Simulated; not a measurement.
System: Gd₂O₃, 5 atoms in the cell.

Computed with PBE, plane waves, PAW datasets (generated hard set) in a development build.

Cutoff 700 eV; k-mesh 5×5×3 Γ-centred; fixed occupations; starting moments Gd1 7, Gd2 -7 μB; no spin–orbit coupling.

```
Gd O
1.0
     3.74000    0.00000    0.00000
    -1.87000    3.23894    0.00000
     0.00000    0.00000    5.88000
Gd O
2 3
Direct
  0.33333 0.66667 0.25000
  0.66667 0.33333 0.75000
  0.00000 0.00000 0.00000
  0.33333 0.66667 0.64500
  0.66667 0.33333 0.35500
```

Question: Is the cell under compression or tension, and by how much?

Answer: The pressure is 1.95 GPa, so at these settings the cell is compressed and would expand.

Question: Which atom feels the largest force? Give all forces.

Answer: Gd1 and Gd2, 0.222 eV/Å each.

| atom | Fx (eV/Å) | Fy (eV/Å) | Fz (eV/Å) | moment (μB) |
| --- | --- | --- | --- | --- |
| Gd1 | 0.000 | 0.000 | -0.222 | 6.77 |
| Gd2 | 0.000 | 0.000 | 0.222 | -6.77 |
| O3 | 0.000 | 0.000 | 0.000 | 0.00 |
| O4 | 0.000 | 0.000 | 0.033 | 0.00 |
| O5 | 0.000 | 0.000 | -0.033 | 0.00 |
Site moments are counted near each atom and needn't add up to the net moment.

Question: Metal or insulator on this mesh?

Answer: Gapped, with 3.34 eV between the highest filled and lowest empty level on the mesh.

The stress includes the program's correction for the finite plane-wave basis.

A gap read on the mesh is an upper bound of this method's gap, since the mesh can miss a band edge. The cell is a model and need not be the structure known for this compound. Spin–orbit coupling is left out; with heavy elements it can shift the gap and split levels by tenths of an eV. With an open f shell the self-consistent state may not be the lowest one. Semilocal functionals give gaps that mostly lie well below measured ones.
